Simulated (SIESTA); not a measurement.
Here is a SIESTA 5.4.2 calculation.

Contents of SbAs.fdf:

```
SystemName                      SbAs
SystemLabel                     SbAs
NumberOfSpecies                 2
NumberOfAtoms                   2
%block ChemicalSpeciesLabel
  1  51 Sb
  2  33 As
%endblock ChemicalSpeciesLabel

UseStructFile                   true

%block kgrid.MonkhorstPack
    5   0   0  0.0
    0   5   0  0.0
    0   0   5  0.0
%endblock kgrid.MonkhorstPack
XC.Functional                   GGA
XC.Authors                      PBE
PAO.BasisSize                   DZP
PAO.EnergyShift                 0.002 Ry
Mesh.Cutoff                     500 Ry
OccupationFunction              FD
ElectronicTemperature           0.05 eV
MaxSCFIterations                120
SCF.MustConverge                false
SCF.Mixer.Method                Pulay
SCF.Mixer.Weight                0.25
SCF.Mixer.History               8
SCF.DM.Tolerance                5.0e-05
SCF.H.Tolerance                 1.0e-03 eV
WriteForces                     true
Charge.Mulliken                 end
MD.TypeOfRun                    CG
MD.Steps                        40
MD.MaxForceTol                  0.01 eV/Ang
MD.MaxDispl                     0.1 Ang
WriteCoorStep                   true
AtomCoorFormatOut               Fractional
MD.VariableCell                 true
MD.MaxStressTol                 0.1 GPa
Target.Pressure                 5 GPa
```

SbAs.STRUCT_IN

```
   0.0000000000     3.2357776700     3.2357776700
   3.2357776700     0.0000000000     3.2357776700
   3.2357776700     3.2357776700     0.0000000000
2
1  51    0.7500000000     0.7500000000     0.7500000000
2  33    0.0000000000     0.0000000000     0.0000000000
```

Potentials or basis: PseudoDojo 0.4 standard (PBE files), DZP (energy shift 0.002 Ry).

The run is started by

```bash
$ siesta SbAs.fdf > SbAs.out 2>&1
```

**Question.** What does it give for the relaxed cell?

**Answer.** a = 4.509 Å, b = 4.509 Å, c = 4.509 Å, α = 59.98°, β = 59.98°, γ = 59.98°.

**Question.** Estimate the band gap on the k mesh.

**Answer.** None (metal or under the smearing width).

**Question.** Estimate the space group after relaxing (to 0.05 Å).

**Answer.** F-43m (No. 216).

**Question.** Predict the relaxed volume.

**Answer.** 32.39 Å³/atom.

Step by step:
| step | energy change (eV) | largest force (eV/Å) | pressure (GPa) | volume (Å³) |
| --- | --- | --- | --- | --- |
| 1 | 0.0000 | 0.0000 | 2.41 | 67.76 |
| 2 | 0.0439 | 0.0028 | 4.38 | 65.44 |
| 3 | 0.1823 | 0.0089 | 8.06 | 61.84 |
| 4 | 0.0629 | 0.0036 | 5.00 | 64.79 |

Caveat: semicore shells carry a single zeta, which can move pressures by several GPa and volumes by a few percent; the basis of atomic orbitals isn't converged, which shifts pressures, moduli and gaps. Spin-orbit coupling is left out, which matters for the levels of Sb.

The PBE cell relaxation behind this (2 atoms in its input) needed 66 s on one thread of AMD EPYC 7B13 (Zen 3). The host was shared with other jobs.
